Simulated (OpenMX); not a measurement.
Runs of OpenMX 3.8.5 on TePt. It takes space group F-43m (No. 216, cubic). Conventional cell: a = 6.490 Å, b = 6.490 Å, c = 6.490 Å, α = 90.00°, β = 90.00°, γ = 90.00°. Pt (site symmetry -43m) has 4 Te at 2.81 Å as nearest neighbours. Around Te (site symmetry -43m) lie 4 Pt at 2.81 Å. Measurements of this composition are mostly on another form, of space group No. 166.

| cell | gap on the mesh (eV) | pressure (GPa) |
| --- | --- | --- |
| F-43m, 34.17 Å³/atom | none | (b) |
| F-43m, 31.44 Å³/atom | none | -5.9 |
| F-43m, 36.9 Å³/atom | none | -10.1 |
| F-43m, 35.54 Å³/atom | none | -9.4 |
| F-43m, 30.07 Å³/atom | none | -3.6 |
| F-43m, 32.8 Å³/atom | none | (a) |

Alike in all rows: task single point; level PBE; potentials or basis OpenMX 2013 PBE set, Pt7.0-s3p2d2f1, Te7.0-s3p2d2f1, grid cutoff 500 Ry; no spin polarisation; k mesh 5 × 5 × 5; smearing fermi-dirac 0.05 eV.

Q: Fill in the values left out.

A: (a) -7.5; (b) -8.7.

Caveats: the basis has few d functions beyond the semicore shells, which can make volumes several per cent too large; the basis of atomic orbitals isn't converged, which shifts pressures, moduli and gaps.

A k mesh can miss the band edges, and the runs leave out spin-orbit coupling on Pt, Te.

A gap of «none» marks a metal or a gap under the smearing width.

Timing: 6 timed runs behind this (PBE single point; inputs of 2 atoms) took 57 to 66 s of wall time each (median 64 s), on one thread of Arm Neoverse V2. Launch command: `openmx TePt.dat -nt 1 > TePt.std`. The hosts were shared with other jobs.
